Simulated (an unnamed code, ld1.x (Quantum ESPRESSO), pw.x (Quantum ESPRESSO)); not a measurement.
# From atom to crystal: PAW potential for La (Z = 57)

- Element: La (Z = 57)
- Generator: ld1.x (Quantum ESPRESSO) 7.5
- Type: PAW
- Functional: LDA (PW92)
- Relativity: scalar-relativistic
- Frozen core: [Kr] 4d10
- Valence charge: 11
- Reference configuration: 4f0 5s2 5p6 5d1 6s2 6p0
- Partial waves: 5s (bound): rcut 2.35, rcutus 2.85 bohr; 6s (bound): rcut 2.35, rcutus 2.85 bohr; 5p (bound): rcut 2.55, rcutus 3.45 bohr; 6p (bound, empty): rcut 2.55, rcutus 3.45 bohr; 5d (bound): rcut 3.50, rcutus 4.45 bohr; 5d channel at 0.15 Ry: rcut 3.50, rcutus 4.45 bohr; 4f (bound, empty): rcut 1.35, rcutus 1.70 bohr; 4f channel at 0.3 Ry: rcut 1.35, rcutus 1.70 bohr
- Local potential: all-electron potential smoothed inside 3.95 bohr (lloc = -1)
- Core correction: none
- Augmentation charge: BESSEL, radius 1.50 bohr

Crystal test: bcc La in pw.x 7.5, no spin, 11³ k-points, Fermi–Dirac smearing 0.01 Ry, cutoffs 40/440 Ry. The lattice is a test structure that the element need not adopt, and mesh and smearing are coarse.

pw.x input:

```
&control
  calculation='scf', prefix='x', pseudo_dir='./', outdir='./tmp', tstress=.true., disk_io='none'
/
&system
  ibrav=0, nat=1, ntyp=1, ecutwfc=40, ecutrho=440, nbnd=13,
  occupations='smearing', smearing='fd', degauss=0.01
/
&electrons
  conv_thr=1e-09, mixing_beta=0.4, electron_maxstep=70
/
ATOMIC_SPECIES
La 1.0 La.UPF
CELL_PARAMETERS angstrom
  -2.02779931 2.02779931 2.02779931
  2.02779931 -2.02779931 2.02779931
  2.02779931 2.02779931 -2.02779931
ATOMIC_POSITIONS crystal
La 0.0000 0.0000 0.0000
K_POINTS automatic
11 11 11 0 0 0
```

```bash
pw.x < La.scf.in > La.scf.out
```

**Question.** How does the run end?

**Answer.** Failed: no self-consistency to 1e-9 Ry within 70 iterations. The largest radius (4.45 bohr) exceeds half the bond length (3.32 bohr), so the spheres overlap, which is one possible source of error among others. Atomic configuration tests: test run stopped at test 4 of 9 (negative rho), 3 before it not solved. The log shows:

```
     charge density cutoff     =     440.0000  Ry
     scf convergence threshold =      1.0E-09
     Exchange-correlation= SLA  PW   NOGX NOGC
     number of k points=    56  Fermi-Dirac smearing, width (Ry)=  0.0100
     iteration #  1     ecut=    40.00 Ry     beta= 0.40
     negative rho (up, down):  7.559E-02 0.000E+00
     total energy              =    -445.24929483 Ry
     estimated scf accuracy    <       3.03749967 Ry
     iteration #  2     ecut=    40.00 Ry     beta= 0.40
     negative rho (up, down):  5.296E-01 0.000E+00
     total energy              =    -444.33058012 Ry
     estimated scf accuracy    <       8.26963583 Ry
     iteration #  3     ecut=    40.00 Ry     beta= 0.40
     total energy              =    -443.64058383 Ry
     estimated scf accuracy    <     189.44904155 Ry
     iteration #  4     ecut=    40.00 Ry     beta= 0.40
     total energy              =    -445.29009267 Ry
     estimated scf accuracy    <       1.51539415 Ry
     [... 62 iterations left out ...]
     iteration # 67     ecut=    40.00 Ry     beta= 0.40
     c_bands:  1 eigenvalues not converged
     total energy              =    -445.33789279 Ry
     estimated scf accuracy    <       0.05577099 Ry
     iteration # 68     ecut=    40.00 Ry     beta= 0.40
     total energy              =    -445.35002566 Ry
     estimated scf accuracy    <       0.77401464 Ry
     iteration # 69     ecut=    40.00 Ry     beta= 0.40
     negative rho (up, down):  3.148E-02 0.000E+00
     total energy              =    -445.44574487 Ry
     estimated scf accuracy    <       0.82348154 Ry
     iteration # 70     ecut=    40.00 Ry     beta= 0.40
     c_bands:  1 eigenvalues not converged
     c_bands:  1 eigenvalues not converged
     negative rho (up, down):  2.921E-02 0.000E+00
     total energy              =    -445.69062940 Ry
     estimated scf accuracy    <      33.43091511 Ry
     convergence NOT achieved after  70 iterations: stopping
     Message from routine punch:
     Nothing written, as per user request (disk_io='none')
```
